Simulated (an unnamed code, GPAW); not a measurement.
# An Ir chain with one Au atom in line: relaxation, then transmission at several levels, part 2 of 3

Aim: the conductance of an Ir chain with one Au atom in line after relaxation, and whether geometry, basis or functional moves it most.

GPAW 26.7.0 and the unnamed code; unnamed-code plane waves; relaxation of the junction with the lead ends held; PAW set soft_1 (the session's first sound run).

So far. Step 2 (Relaxation): The relaxation lowered the energy of the cell by 0.923 eV.

## Step 3: Plane-wave reference (PBE) (continued)

Electrostatic potential energy in the cb plane at fractional x = 0.500, with atoms of Ir and Au within 0.2 Å of it. With pseudopotentials it is smooth inside the atoms' cores, unlike the true potential.

Ten even steps from '0' (-69 eV) to '9' (2 eV), each cell a mean:
```
99999999999999999999999999999999999999999999
99999999999999999999999999999999999999999999
99999999999999999999999999999999999999999999
99999999999999999999999999999999999999999999
99999999999999999999999999999999999999999999
99999999999999999999999999999999999999999999
99999999999888899999999998899999999999878899
99999999998533589999999975568999999997423689
89999999986100168888899853235899888885100278
55788755786000157523589742224898523574000168
01477300267300366100278853235886100266201476
00266100058755785000168975558985000168655784
00376100168988997200379998889986200379988985
23688522589999998755789999999998655789999997
78899877899999999988999999999999988999999999
99999999999999999999999999999999999999999999
99999999999999999999999999999999999999999999
99999999999999999999999999999999999999999999
99999999999999999999999999999999999999999999
99999999999999999999999999999999999999999999
99999999999999999999999999999999999999999999
99999999999999999999999999999999999999999999
99999999999999999999999999999999999999999999
99999999999999999999999999999999999999999999
```
Columns run along c (16.0 Å, from fractional 0.26 to 0.67 of the cell; values clipped at the 3rd and 97th percentile), rows up along b (9.0 Å). Atoms in or near the plane, at fractional coordinates: Ir at (0.26, 0.50), Ir at (0.32, 0.50), Ir at (0.38, 0.60), Ir at (0.43, 0.52), Au at (0.50, 0.59), Ir at (0.57, 0.52), Ir at (0.62, 0.60).

T at the Fermi level is 1.30 of 6 open channels a spin, without spin-orbit coupling, which is large for these atoms.

## Step 4: Double-zeta polarised basis

The script solves lead and junction separately, takes H and S in the orbital basis, and joins semi-infinite leads through their self-energies; the dzp basis is the working standard.

This step: GPAW LCAO, PAW setups; Landauer transmission from Green's functions with principal layers (ASE), zero bias (GPAW 26.7.0).

run.py reads:

```python
import json
import numpy as np
from ase import Atoms
from ase.transport.calculators import TransportCalculator
from gpaw import GPAW, FermiDirac
from gpaw.lcao.tools import get_lcao_hamiltonian
from scipy.linalg import eigh

# The junction with lead layers at both ends, along the third cell vector
device = Atoms(
    ['Ir', 'Ir', 'Ir', 'Ir', 'Ir', 'Ir', 'Ir', 'Ir', 'Au', 'Ir', 'Ir', 'Ir', 'Ir', 'Ir', 'Ir', 'Ir', 'Ir'],
    positions=[
        [4.50000, 4.50000, 1.15000],
        [4.50000, 4.50000, 3.45000],
        [4.50000, 4.50000, 5.75000],
        [4.50000, 4.50000, 8.05000],
        [4.50000, 4.50000, 10.35000],
        [4.50000, 4.50000, 12.65000],
        [4.59495, 5.40782, 14.80715],
        [4.51718, 4.66732, 16.95190],
        [4.56230, 5.33281, 19.68074],
        [4.51384, 4.66680, 22.39062],
        [4.55906, 5.41652, 24.53306],
        [4.50000, 4.50000, 26.68880],
        [4.50000, 4.50000, 28.98880],
        [4.50000, 4.50000, 31.28880],
        [4.50000, 4.50000, 33.58880],
        [4.50000, 4.50000, 35.88880],
        [4.50000, 4.50000, 38.18880]],
    cell=[[9.0, 0.0, 0.0], [0.0, 9.0, 0.0], [0.0, 0.0, 39.3388]],
    pbc=True)

# One principal layer of the lead: the first 5 atoms of the device
lead = Atoms(
    ['Ir', 'Ir', 'Ir', 'Ir', 'Ir'],
    positions=[
        [4.50000, 4.50000, 1.15000],
        [4.50000, 4.50000, 3.45000],
        [4.50000, 4.50000, 5.75000],
        [4.50000, 4.50000, 8.05000],
        [4.50000, 4.50000, 10.35000]],
    cell=[[9.0, 0.0, 0.0], [0.0, 9.0, 0.0], [0.0, 0.0, 11.5]],
    pbc=True)

settings = dict(mode='lcao', basis='dzp', xc='PBE', h=0.2,
                occupations=FermiDirac(0.1), maxiter=250,
                mixer=dict(beta=0.1, nmaxold=8, weight=100.0),
                convergence=dict(density=0.0001))
energies = np.arange(-2, 2 + 1e-9, 0.025)
eta = 0.0001
n1, n2 = 1, 1
# k and -k transmit alike, so half of the mesh across the current serves
mesh = [(i, j) for i in range(n1) for j in range(n2) if (i, j) <= (-i % n1, -j % n2)]
weights = np.array([1 if (i, j) == (-i % n1, -j % n2) else 2 for i, j in mesh]) / (n1 * n2)

# [... helper functions left out ...]
fermi_lead = ground_state(lead, (1, 1, 10), 'lead.txt')
fermi_device = ground_state(device, (1, 1, 2), 'device.txt')
# [... loop over the mesh left out, but for ...]
        # Shift the lead onto the potential of the device's first layer
        shift = ((H[:, 0, 0] - H0[:, 0, 0]) / S0[0, 0]).real.mean()
# [...]
kT = 8.617333e-5 * 300
bias = [0.1, 0.2, 0.5, 1.0, 1.5, 2.0]
# [... integrals and printing left out ...]
```

On the command line:

```console
$ OMP_NUM_THREADS=1 OPENBLAS_NUM_THREADS=1 python run.py
```

This step gave:

| Property | Result |
| --- | --- |
| conductance | 1.419 G₀ |
| largest coupling past the next principal layer | 1.48e-6 eV |
| largest misfit of the first principal layer | 0.1383 eV |
| shift that aligns the lead | 0.001734 eV |
| basis functions of the junction | 447 |
| basis functions of a principal layer | 135 |
| transmission at the Fermi level (one spin) | 1.389 |

One spin. The transmission, zone mean by energy, zero at the Fermi level:

```
energy (eV)  transmission, zone mean
     -2.000                    0.823
     -1.900                    0.795
     -1.800                     1.51
     -1.775                     1.92
     -1.700                    0.249
     -1.600                    0.521
     -1.500                    0.855
     -1.400                    0.949
     -1.300                    0.902
     -1.200                    0.997
     -1.125                     1.05
     -1.100                     1.05
     -1.000                    0.960
     -0.900                    0.820
     -0.800                    0.705
     -0.700                    0.619
     -0.600                    0.557
     -0.500                    0.531
     -0.400                    0.573
     -0.300                    0.922
     -0.200                     1.88
     -0.150                     1.94
     -0.100                     1.82
      0.000                     1.39
      0.100                     1.24
      0.200                     1.42
      0.300                     1.29
      0.400                     1.13
      0.500                     1.05
      0.600                     1.02
      0.700                    0.989
      0.800                    0.966
      0.900                     1.00
      1.000                    0.998
      1.100                    0.990
      1.200                    0.992
      1.300                    0.998
      1.400                     1.00
      1.500                    0.997
      1.600                    0.982
      1.700                    0.956
      1.800                    0.923
      1.900                    0.883
      2.000                    0.992
```

Crossings of the lead's bands, unfolded to its shortest repeat. The open channels, zone mean by energy, zero at the Fermi level:

```
energy (eV)  open channels, zone mean
     -2.000                         4
     -1.900                         4
     -1.800                         4
     -1.700                         4
     -1.600                         4
     -1.500                         4
     -1.400                         4
     -1.300                         6
     -1.200                         6
     -1.100                         6
     -1.000                         6
     -0.900                         6
     -0.800                         6
     -0.700                         6
     -0.600                         6
     -0.500                         6
     -0.400                         6
     -0.300                         6
     -0.200                         6
     -0.100                         6
      0.000                         6
      0.100                         4
      0.200                         4
      0.300                         4
      0.400                         4
      0.500                         4
      0.600                         4
      0.700                         4
      0.800                         4
      0.900                         3
      1.000                         3
      1.100                         3
      1.200                         3
      1.300                         3
      1.400                         3
      1.500                         3
      1.600                         3
      1.700                         3
      1.800                         3
      1.900                         3
      2.000                         1
```

Not self-consistent under bias; the bias window is split evenly. The current through one cell, from the zero-bias transmission by bias:

```
bias (V)  current through one cell, from the zero-bias transmission (μA)
   0.100                                                            11.1
   0.200                                                            22.6
   0.500                                                            58.6
   1.000                                                            96.4
   1.500                                                             127
   2.000                                                             162
```

The transmission of the three most open eigenchannels by energy, zero at the Fermi level:

```
energy (eV)  channel 1  channel 2  channel 3
     -2.000      0.352      0.248      0.222
     -1.800      0.899      0.395      0.201
     -1.600      0.390      0.101     0.0281
     -1.400      0.882     0.0393     0.0258
     -1.200      0.941     0.0266     0.0165
     -1.000      0.907     0.0354    0.00900
     -0.800      0.654     0.0348    0.00786
     -0.600      0.497     0.0429    0.00977
     -0.400      0.458     0.0671     0.0277
     -0.200      0.995      0.765     0.0953
      0.000      0.997      0.360     0.0267
      0.200      0.993      0.408     0.0150
      0.400      0.998      0.128    0.00252
      0.600      0.987     0.0288     4.8e-4
      0.800      0.955     0.0109     6.1e-5
      1.000      0.992    0.00577     3.4e-7
      1.200      0.988    0.00375     1.4e-7
      1.400      0.999    0.00274     9.0e-7
      1.600      0.980    0.00205     1.1e-5
      1.800      0.922    0.00114     3.6e-5
      2.000      0.992    3.6e-10    1.9e-11
```

At the Fermi level T is 1.39 against 1.30 in plane waves. Couplings past the next layer reach 1.5e-6 eV, small enough to drop; the matrix elements of the cell's first layer differ from the bulk lead's by up to 0.14 eV. That layer keeps its own values in the calculation, and only beyond it is the lead taken as perfect. The Fermi levels of lead and junction count from different zeros of potential, one for each periodic cell; with both set to zero, the small remaining shift is what aligns them. Without spin-orbit coupling, which is large for these atoms, channel counts and T are those of the scalar-relativistic bands. By hand: G = 1.419 × 77.48 μS = 110 μS, a resistance of 9.10 kΩ; at 0.1 V a linear junction would pass 11.0 μA, and the integral over the bias window gives 11.1 μA.

## Step 5: GPAW, szp: basis = "szp(dzp)"

The second zeta is dropped, the polarisation orbitals stay.

run.py, as its differences from that of step 4:

```diff
@@ -44,3 +44,3 @@
 
-settings = dict(mode='lcao', basis='dzp', xc='PBE', h=0.2,
+settings = dict(mode='lcao', basis='szp(dzp)', xc='PBE', h=0.2,
                 occupations=FermiDirac(0.1), maxiter=250,
```

This step gave:

```
conductance                                 : 1.464 G₀
largest misfit of the first principal layer : 0.1488 eV
shift that aligns the lead                  : 4.53e-4 eV
basis functions of the junction             : 249
basis functions of a principal layer        : 75
transmission at the Fermi level (one spin)  : 1.441
```

The conductance, 1.46 G₀, lies 3.2 % above that of the dzp run.

## Step 6: GPAW, sz: basis = "sz(dzp)"

The minimal basis is the cheapest rung: no second zeta and no polarisation.

run.py, as its differences from that of step 5:

```diff
@@ -44,3 +44,3 @@
 
-settings = dict(mode='lcao', basis='szp(dzp)', xc='PBE', h=0.2,
+settings = dict(mode='lcao', basis='sz(dzp)', xc='PBE', h=0.2,
                 occupations=FermiDirac(0.1), maxiter=250,
```

Numbers from this step:

- conductance: 1.439 G₀
- largest coupling past the next principal layer: 1.47e-6 eV
- largest misfit of the first principal layer: 0.09307 eV
- shift that aligns the lead: -2.88e-4 eV
- basis functions of the junction: 198
- basis functions of a principal layer: 60
- transmission at the Fermi level (one spin): 1.416

The conductance, 1.44 G₀, lies 1.4 % above that of the dzp run.

## Step 7: RPBE in the dzp basis: xc = "RPBE"

Back in the dzp basis, the functional changes from PBE to RPBE, to set the spread between functionals beside that between bases.

run.py, as its differences from that of step 6:

```diff
@@ -44,3 +44,3 @@
 
-settings = dict(mode='lcao', basis='sz(dzp)', xc='PBE', h=0.2,
+settings = dict(mode='lcao', basis='dzp', xc='RPBE', h=0.2,
                 occupations=FermiDirac(0.1), maxiter=250,
```

This step gave:

| Quantity | Value |
| --- | --- |
| conductance | 1.393 G₀ |
| largest misfit of the first principal layer | 0.1332 eV |
| shift that aligns the lead | 0.003037 eV |
| basis functions of the junction | 447 |
| basis functions of a principal layer | 135 |
| transmission at the Fermi level (one spin) | 1.361 |

The conductance, 1.39 G₀, lies 1.8 % below that of the dzp run.

## Step 8: The structure as built: geometry = "as built"

The dzp basis with PBE on the structure as first built shows what the relaxation was worth.

run.py, as its differences from that of step 7:

```diff
@@ -18,7 +18,7 @@
         [4.50000, 4.50000, 12.65000],
-        [4.59495, 5.40782, 14.80715],
-        [4.51718, 4.66732, 16.95190],
-        [4.56230, 5.33281, 19.68074],
-        [4.51384, 4.66680, 22.39062],
-        [4.55906, 5.41652, 24.53306],
+        [4.50000, 4.50000, 14.95000],
+        [4.50000, 4.50000, 17.25000],
+        [4.50000, 4.50000, 19.66940],
+        [4.50000, 4.50000, 22.08880],
+        [4.50000, 4.50000, 24.38880],
         [4.50000, 4.50000, 26.68880],
@@ -44,3 +44,3 @@
 
-settings = dict(mode='lcao', basis='dzp', xc='RPBE', h=0.2,
+settings = dict(mode='lcao', basis='dzp', xc='PBE', h=0.2,
                 occupations=FermiDirac(0.1), maxiter=250,
```

This step gave:

```
conductance                                    : 2.347 G₀
largest coupling past the next principal layer : 1.48e-6 eV
largest misfit of the first principal layer    : 0.1700 eV
shift that aligns the lead                     : -0.002437 eV
transmission at the Fermi level (one spin)     : 2.351
```

One spin. Transmission, zone mean against energy, zero at the Fermi level:

energy (eV), transmission, zone mean and a bar from the least value:
```
   -2.000       1.74 ################
   -1.800       1.84 ##################
   -1.600       1.86 ###################
   -1.400       1.88 ###################
   -1.200       1.93 ####################
   -1.000       1.97 #####################
   -0.800       2.03 ######################
   -0.600       2.10 ########################
   -0.400       2.20 ##########################
   -0.200       2.35 #############################
   -0.125       2.40 ##############################
    0.000       2.35 #############################
    0.200       2.23 ##########################
    0.400       2.08 #######################
    0.600       1.94 ####################
    0.800       1.80 #################
    1.000       1.73 ################
    1.200       1.67 ##############
    1.400       1.60 #############
    1.600       1.49 ##########
    1.800       1.27 ######
    2.000       1.00
```

The conductance, 2.35 G₀, lies 65 % above that of the dzp run.

## Step 9: The ladder

Times are wall times on the hardware named with each run. The runs compared:

```
no.       run  conductance (G₀)     time  memory (GiB)
  1    pw PBE             1.328  2.7 min           5.0
  2       dzp             1.419        -             -
  3       szp             1.464        -             -
  4        sz             1.439        -             -
  5  dzp RPBE             1.393        -             -
  6   asbuilt             2.347        -             -
```

## Step 10: Comparison

The curves are compared point by point over the common energies.

This step: comparison of transmission over codes, levels and geometry; PAW set soft_1 (GPAW 26.7.0).

Ladder, by row:

```
    step    code  T at the Fermi level (sum over the listed spins)  conductance (G0)  r.m.s. T(E) from the first  wall time (s)  peak memory (GiB)  threads
  pw-pbe  unnamed                                            1.298             1.328                           0          159.1              4.975        4
     dzp    GPAW                                             1.389             1.419                      0.2125              -                  -        -
     szp    GPAW                                             1.441             1.464                      0.2198              -                  -        -
      sz    GPAW                                             1.416             1.439                      0.2915              -                  -        -
dzp-RPBE    GPAW                                             1.361             1.393                      0.1665              -                  -        -
 asbuilt    GPAW                                             2.351             2.347                      0.9265              -                  -        -
```

(Continued in part 3 of 3.)

[Logs are printed without paths, hosts, clocks, repeated set-up lines and the standing remarks that a program may print on its own settings, such as how far it seeks lower states.]

[Hosts, paths, dates, database ids (printed as entryN), source tags and the programs' standing remarks are cut or masked in the printed files.]
